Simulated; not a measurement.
Equation of state of lead, omega (AlB2-type)

Method: DFT, RPBE, plane waves (420 eV) with PAW, scalar-relativistic. The PAW files were generated under PBE, with cores re-solved for the functional.

The cell is scaled uniformly from the relaxed one, with fractional coordinates and shape fixed. Energies are extrapolated to zero smearing, pressures are those at the given smearing. Magnetic state: spin not included.

```json
{"V (Å³/atom)": "29.531", "E − E₀ (meV/atom)": "62.6", "P (GPa)": "5.83"}
{"V (Å³/atom)": "30.874", "E − E₀ (meV/atom)": "24.6", "P (GPa)": "3.37"}
{"V (Å³/atom)": "32.216", "E − E₀ (meV/atom)": "5.1", "P (GPa)": "1.43"}
{"V (Å³/atom)": "33.559", "E − E₀ (meV/atom)": "0.1", "P (GPa)": "-0.10"}
{"V (Å³/atom)": "34.901", "E − E₀ (meV/atom)": "6.6", "P (GPa)": "-1.31"}
{"V (Å³/atom)": "36.243", "E − E₀ (meV/atom)": "22.2", "P (GPa)": "-2.27"}
{"V (Å³/atom)": "37.586", "E − E₀ (meV/atom)": "45.1", "P (GPa)": "-3.03"}
```

Question: Fit a third-order Birch-Murnaghan equation.

Answer: V₀ = 33.42 Å³/atom, B₀ = 35 GPa, B₀′ = 4.8.

Timing: 7 timed runs behind this (RPBE equation of state; inputs of 3 atoms) needed 5.9 to 7.7 s of wall time each (median 6.3 s), on 2 threads (processor not recorded). The program was a development build.
